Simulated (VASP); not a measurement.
# GaN: G0W0 on PBE, bands on a path

GaN, F-43m (no. 216), 2 atoms in the cell. PBE, GW bands on a path; PAW potentials Ga_d_GW, N_GW (PBE set).

GW scheme: G0W0; Iterations: 1; Orbital cutoff (eV): 500; Response cutoff (eV): 160; Empty bands, in units of the plane waves under the response cutoff: 1; Frequency points: 96.

## Input

INCAR.step1:
```
ALGO = Normal
EDIFF = 1E-8
ENCUT = 500
GGA = PE
ISMEAR = 0
KPAR = 4
LASPH = T
LCHARG = F
LREAL = F
LWAVE = T
NELM = 150
PREC = Accurate
SIGMA = 0.05
```

INCAR.step2, as INCAR.step1 but for:
```
- ALGO = Normal
- NELM = 150
+ ALGO = Exact
+ ISTART = 1
+ LOPTICS = T
+ NBANDS = 112
+ NELM = 1
```

INCAR.step3:
```
ALGO = EVGW0
ENCUT = 500
ENCUTGW = 160
GGA = PE
ISMEAR = 0
ISTART = 1
KPAR = 4
LASPH = T
LCHARG = F
LREAL = F
LWAVE = F
NBANDS = 112
NBANDSGW = 17
NELMGW = 1
NOMEGA = 96
OMEGAMAX = 20
PREC = Accurate
PRECFOCK = Fast
SIGMA = 0.05
```

KPOINTS:
```
k-points
0
Gamma
  6 6 6
```

KPOINTS_OPT:
```
path GXWKGLUWLK,UX
12
line-mode
reciprocal
 0.0000000000  0.0000000000  0.0000000000  G
 0.5000000000  0.0000000000  0.5000000000  X

 0.5000000000  0.0000000000  0.5000000000  X
 0.5000000000  0.2500000000  0.7500000000  W

 0.5000000000  0.2500000000  0.7500000000  W
 0.3750000000  0.3750000000  0.7500000000  K

 0.3750000000  0.3750000000  0.7500000000  K
 0.0000000000  0.0000000000  0.0000000000  G

 0.0000000000  0.0000000000  0.0000000000  G
 0.5000000000  0.5000000000  0.5000000000  L

 0.5000000000  0.5000000000  0.5000000000  L
 0.6250000000  0.2500000000  0.6250000000  U

 0.6250000000  0.2500000000  0.6250000000  U
 0.5000000000  0.2500000000  0.7500000000  W

 0.5000000000  0.2500000000  0.7500000000  W
 0.5000000000  0.5000000000  0.5000000000  L

 0.5000000000  0.5000000000  0.5000000000  L
 0.3750000000  0.3750000000  0.7500000000  K

 0.6250000000  0.2500000000  0.6250000000  U
 0.5000000000  0.0000000000  0.5000000000  X
```

POSCAR:
```
GaN
1.0
    0.0000000000      2.2535006075      2.2535006075
    2.2535006075      0.0000000000      2.2535006075
    2.2535006075      2.2535006075      0.0000000000
Ga N
1 1
Direct
    0.0000000000      0.0000000000      0.0000000000
    0.2500000000      0.2500000000      0.2500000000
```

Commands (each step's output is kept before the next begins):
```
cat potpaw_PBE.64/Ga_d_GW/POTCAR potpaw_PBE.64/N_GW/POTCAR > POTCAR
cp INCAR.step1 INCAR
mpirun -np 4 vasp_std > vasp.out
rm KPOINTS_OPT
cp INCAR.step2 INCAR
mpirun -np 4 vasp_std > vasp.out
cp INCAR.step3 INCAR
mpirun -np 4 vasp_std > vasp.out
```

## Result

- Quasiparticle gap on the path (eV): 2.86
- Starting gap on the path (eV): 1.73
- Direct quasiparticle gap on the path (eV): 2.86
- Direct starting gap on the path (eV): 1.73
- Correction of the gap between the band edges on the mesh (eV): 1.13
- Shift of the valence top (eV): -0.58
- Shift of the conduction bottom (eV): 0.55

Band edges at the points of the path that lie on the mesh, from the valence top (eV):

| point | highest filled, start | highest filled, quasiparticle | lowest empty, start | lowest empty, quasiparticle |
|---|---|---|---|---|
| G | 0.00 | 0.00 | 1.73 | 2.86 |
| X | -2.70 | -2.95 | 3.35 | 4.14 |
| L | -0.97 | -1.07 | 4.64 | 5.91 |

The bands on the path are those of PBE moved by quasiparticle shifts. At path points that lie on the mesh the shifts are the computed ones, and between them they are interpolated.

VASP 6.6.1 took 139 s on 4 cores (Intel Xeon Platinum 8259CL @ 2.50GHz (Skylake/Cascade Lake)), a shared host.
